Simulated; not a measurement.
## Equation of state of cobalt, fcc

Level of theory: DFT, PBE, plane waves (420 eV) with PAW, scalar-relativistic.

The cell is scaled uniformly from the relaxed one, with fractional coordinates and shape fixed. Energies are extrapolated to zero smearing, pressures are those at the given smearing. Magnetic state: ferromagnetic.

| V (Å³/atom) | E − E₀ (meV/atom) | P (GPa) | sphere moment (μB) |
| --- | --- | --- | --- |
| 9.613 | 130.9 | 35.45 | 1.57 |
| 10.050 | 55.2 | 21.29 | 1.65 |
| 10.487 | 12.7 | 9.85 | 1.71 |
| 10.923 | -0.5 | 0.12 | 1.74 |
| 11.360 | 10.5 | -7.69 | 1.76 |
| 11.797 | 40.5 | -13.78 | 1.78 |
| 12.234 | 85.1 | -18.49 | 1.81 |

(1) Fit a third-order Birch-Murnaghan equation.

Answers

(1) V₀ = 10.93 Å³/atom, B₀ = 213 GPa, B₀′ = 4.0.

Timing: 7 timed runs behind this (PBE equation of state) took 8 to 12 s of wall time each (median 8.7 s), on one thread of Intel Xeon Platinum 8259CL (Skylake/Cascade Lake). The hosts were shared with other jobs. The program was a development build.
